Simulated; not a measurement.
The elements of this relaxed trial crystal are hidden behind letters.

```
lattice vectors (Å)
   3.3638   -3.2461    0.0000
   3.3638    3.2461    0.0000
  -0.5238    0.0000    9.1934
fractional positions
X 0.4954 0.5046 0.5000
X 0.5431 0.4569 0.0000
Z 0.9686 0.5981 0.4746
Z 0.0503 0.3794 0.9474
Z 0.3912 0.4681 0.2453
Z 0.5319 0.6088 0.7547
Z 0.4019 0.0314 0.5254
Z 0.6206 0.9497 0.0526
```

All numbers below come from DFT PBE, scalar-relativistic, plane waves, PAW. The final run on the 8-atom cell used 420 eV, a Γ-centred 8×8×4 mesh, 0.10 eV smearing and no spin polarisation.

- Space group: C2 (No. 5)
- Conventional cell: a = 6.728 Å, b = 6.492 Å, c = 9.208 Å, β = 93.3°
- Volume per atom: 25.10 Å³
- Density: 3.46 g/cm³
- Formation energy: −0.34 eV/atom
- Gap on the 8×8×4 mesh of the 8-atom cell: 0.05 eV by band count, less than the smearing, so the run treats it as a metal

Energies are uncorrected and count from the elements' standard states at the same level.

Q: X is a d-block element of period 5 and Z is a p-block element of period 3. Which elements are they?

A: X = Rh, Z = Cl, so the formula is RhCl3. Density times volume gives a mean mass of 3.46 × 25.10/1.6605 = 52.3 u per atom, and this set has 52.3 u. Among the elements that the hints allow, noble gases aside, only these give it. Rh on its first site is surrounded by 6 Cl at 2.29–2.49 Å; around Rh on its second site lie 6 Cl at 2.37–2.45 Å; Cl on its first site is surrounded by 1 Rh at 2.29 Å and 1 Rh at 2.49 Å; 2 more sites not described.

This cell was reached by moving the atoms of another relaxed cell at random and relaxing again, last within the group found; it had no such test of its own.

Wall times with 8 atoms in the input, where recorded: PBE single point (3 runs), 4.2 to 24 s each; PBE cell relaxation, 3 min. They ran on one thread of Intel Xeon 6975P-C (Granite Rapids). Launch command: `dft run input.yaml --threads 1 --pin off --max-ram 2560MiB --backend cpu --events-out ev --progress --plain --runs-dir out`. Each time covers all that its run computed. The hosts were shared, and the program was a development build.
